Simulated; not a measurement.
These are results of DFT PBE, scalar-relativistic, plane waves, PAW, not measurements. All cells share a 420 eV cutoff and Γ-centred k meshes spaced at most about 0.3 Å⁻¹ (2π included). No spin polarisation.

Formation energies are uncorrected and refer to the elements' standard structures at the same level.

Temperature and zero-point effects are left out. Kohn–Sham gaps at this level usually fall short of measured ones. The reference forms of S and Se are held partly by dispersion forces, which this level lacks.

The competitors are the elements and 6 reference phases of this chemical system (from databases or known types: Cd2S, Cd2SeS, CdS, CdS2, CdSe, CdSe2), relaxed at the same level; other known phases may be missing.

Q: Find a crystal containing Cd, Se and S that lies within 0.1 eV/atom of the hull of database phases or under it, with a gap near 0.9 eV.

A: Cd4SeS3, space group I-42m (No. 121), at -0.649 eV/atom against the elements, with a gap of 0.89 eV on its mesh. Cd is surrounded by 3 S at 2.57–2.58 Å and 1 Se at 2.66 Å; Se has 4 Cd at 2.66 Å; around S on a site of symmetry -4 lie 4 Cd at 2.58 Å; S on a site of symmetry -42m is surrounded by 4 Cd at 2.57 Å.

```cif
data_structure
_symmetry_space_group_name_H-M 'I-42m'
_symmetry_Int_Tables_number 121
_cell_length_a 5.9929
_cell_length_b 5.9929
_cell_length_c 11.9783
_cell_angle_alpha 90.000
_cell_angle_beta 90.000
_cell_angle_gamma 90.000
_cell_volume 430.20
loop_
_atom_site_label
_atom_site_type_symbol
_atom_site_symmetry_multiplicity
_atom_site_Wyckoff_symbol
_atom_site_fract_x
_atom_site_fract_y
_atom_site_fract_z
_atom_site_occupancy
Cd1 Cd 8 i 0.24283 0.75717 0.12793 1
Se1 Se 2 b 0.50000 0.50000 0.00000 1
S1 S 4 d 0.00000 0.50000 0.25000 1
S2 S 2 a 0.00000 0.00000 0.00000 1
```

The lowest competing mixture:

```
phase       space group             source  share of atoms  ΔE_f (eV/atom)
  CdS  P6_3mc (No. 186)                COD          0.7500          -0.660
 CdSe   F-43m (No. 216)  Materials Project          0.2500          -0.633
```

The candidate lies level with it within the noise. The candidate matches no cell in the subsets of the Crystallography Open Database and the Materials Project at hand. Checks: no imaginary mode on a 2×2×2 q mesh. Other answers may fit too; this one was computed.
